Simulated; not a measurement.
Start of a relaxation of TiW3C4:

```
Ti W C
1.0
     3.46343    0.00000    0.00000
     0.00000    3.46343    0.00000
     0.00000    0.00000    9.79605
Ti W C
1 3 4
Direct
  0.00000 0.00000 0.00000
  0.50000 0.50000 0.25000
  0.00000 0.00000 0.50000
  0.50000 0.50000 0.75000
  0.00000 0.00000 0.25000
  0.50000 0.50000 0.50000
  0.00000 0.00000 0.75000
  0.50000 0.50000 0.00000
```

The calculation used an electronic-structure code, DFT PBE, scalar-relativistic, plane waves, PAW. Cutoff 420 eV, Gaussian smearing, Γ-centred meshes. Cell and atoms relax first on a coarse mesh and then on a finer one. In between, the cell is made exact in the group found at 0.06 Å. In metals the finer mesh still leaves noise of several meV/atom or more. The steps can't lower the symmetry of their start. No spin polarisation in the relaxation; trial moments died out in a coarse test.

A guess keeps its type if space group and coordination stay and the shape of the cell changes little (axis ratios within about 15 %, angles within 6°); the volume may change.

Question: Does this structure survive the relaxation?

Answer: It keeps its type. The symmetry stays P4/mmm (No. 123). The volume per atom shrinks by 29.3 %, from 14.7 to 10.4 Å³. The shortest distance goes from 2.45 Å (Ti–C and W–C) to 2.11 Å (W–C). The ratio c/a of the conventional cell changes by a factor of 0.99. Counting neighbours within 15 % of an atom's shortest distance, the start has C 6, Ti 6, W 6 and the end C 6, Ti 6, W 6.

The last run used a 12×12×6 mesh (in the run's order of axes) for its 8-atom cell and Gaussian smearing of 0.10 eV. These runs have no spin–orbit coupling, which can matter for W. A structure relaxed within its symmetry needn't be a true minimum. Another cell of TiW3C4 relaxed alike but with spin, in P-6m2, lies 84 meV/atom lower, so this cell isn't the stable form at this level.

Wall time of the runs with 8 atoms in the input, where recorded: PBE single point (2 runs), 6.1 to 18 s each; PBE cell relaxation (3 runs), 42 s to 5.7 min each. They ran on one thread of Intel Xeon Platinum 8259CL (Skylake/Cascade Lake). Launch command: `dft run input.yaml --threads 1 --pin off --max-ram 2560MiB --backend cpu --events-out ev --progress --plain --runs-dir out`. The times give a sense of scale, and aren't a controlled comparison. The hosts were shared, so the times are rough. The program was a development build.
